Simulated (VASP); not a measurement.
# CdIn2O4: single point with PBE

The system is CdIn2O4.

```
In O Cd
1.0
    -0.12378    4.31659    4.75795
     4.62043   -0.14365    4.77783
     4.47623    4.19227    0.00054
In O Cd
4 8 2
Direct
  0.62782 0.62818 0.61474
  0.13723 0.61272 0.61865
  0.60234 0.65867 0.11001
  0.62518 0.12553 0.62492
  0.86196 0.86725 0.86740
  0.84048 0.36612 0.40026
  0.88123 0.84112 0.40058
  0.37465 0.82844 0.41031
  0.39912 0.88340 0.85951
  0.38126 0.37744 0.38666
  0.86163 0.42145 0.84273
  0.38756 0.38546 0.82855
  0.01034 0.99372 0.99996
  0.25328 0.24835 0.25423
```

The cell was built by a generator and needn't be a form met in nature.

```
Program             : VASP 6.6.1
Task                : single point
Functional          : PBE
Potentials or basis : VASP PAW PBE potentials, release 64 (In_d, O, Cd)
Cutoff              : 520 eV
k mesh              : 3 × 3 × 3
Occupations         : fermi-dirac, width 0.05 eV
Spin                : no spin polarisation
```

```yaml
Pressure: 13.6 GPa
Largest_force: 3.863 eV/Å
Band_gap_on_the_k_mesh: 0.89 eV, indirect (least direct gap 0.93 eV)
```

Forces in eV/Å, atoms in the order of the input:
```
In  -0.414  0.644 -0.034
In   1.114 -1.037 -1.119
In  -0.962  3.704 -0.533
In  -0.800 -0.076  0.735
O   -0.744  0.107 -1.105
O   -0.050 -1.024  0.248
O    1.316 -0.673 -0.671
O   -0.207 -1.907  0.576
O   -0.976 -1.397  0.781
O    0.529  0.224  1.811
O    0.805  1.830 -0.149
O    0.466  1.841  0.114
Cd   0.763 -1.105  0.684
Cd  -0.841 -1.130 -1.337
```

Stress tensor (GPa, compression positive):
```
 8.01  5.26 -0.03
 5.26 25.05  1.86
-0.03  1.86  7.66
```

Levels at points of the mesh, in eV from the valence-band top:
```csv
k point,band 58,band 59,band 60,band 61,band 62,band 63,band 64,band 65,band 66,band 67
"(0.00, 0.00, 0.00)",-0.40,-0.30,-0.25,-0.14,-0.04,0.89,4.94,5.11,5.47,5.68
```

Wall time 2.8 min on 1 thread of Intel(R) Xeon(R) 6975P-C (Granite Rapids) (shared host), peak memory 0.41 GiB.

Caveat: spin-orbit coupling is left out, which moves the levels of the heavy elements; an odd mesh through Γ misses points on the zone boundary, where band edges often lie; forces of over 1 eV/Å show positions far from the minimum, so gaps and moduli don't describe the material at rest.
